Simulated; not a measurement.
Relaxed sheet of InSe (a trial structure of the M2X2 type):

```
CELL_PARAMETERS angstrom
4.02703 0.00000 0.00000
-2.01352 3.48751 0.00000
0.00000 0.00000 34.00000
ATOMIC_POSITIONS crystal
In 0.00000 0.00000 0.54111
In 0.00000 0.00000 0.45889
Se 0.33333 0.66667 0.57921
Se 0.33333 0.66667 0.42079
```

These are results of DFT PBE+D3(BJ), scalar-relativistic, plane waves, PAW, not measurements. Settings: cutoff 420 eV, Γ-centred mesh 12×12×1 on the computed 4-atom cell, Gaussian smearing of 0.02 eV; no spin polarisation. The sheet is isolated along c (Coulomb cut-off).

Atoms relax at each strain; stress is positive in compression. Unstrained: gap 1.63 eV, thickness 5.386 Å.

Under strain along x (y held):

| strain (%) | ΔE (meV/cell) | σxx (N/m) | σyy (N/m) | gap | thickness (Å) |
| --- | --- | --- | --- | --- | --- |
| -2 | ? | ? | ? | ? | ? |
| +2 | 9.0 | -1.00 | -0.29 | 1.45 eV | 5.343 |
| +5 | 52.5 | -2.28 | -0.67 | 1.18 eV | 5.277 |

Q: Fill in the missing row.

A: ΔE (meV/cell): 9.4, σxx (N/m): 1.10, σyy (N/m): 0.29, gap: 1.79 eV, thickness (Å): 5.428.

Cost: 4 of the runs behind this (inputs of 4 atoms) took 35 s to 5.6 min of wall time each, on 2 threads of Intel Xeon Platinum 8488C (Sapphire Rapids) or Intel Xeon at 2.5 GHz (Skylake/Cascade Lake). The hosts were shared with other jobs. The program was a development build.
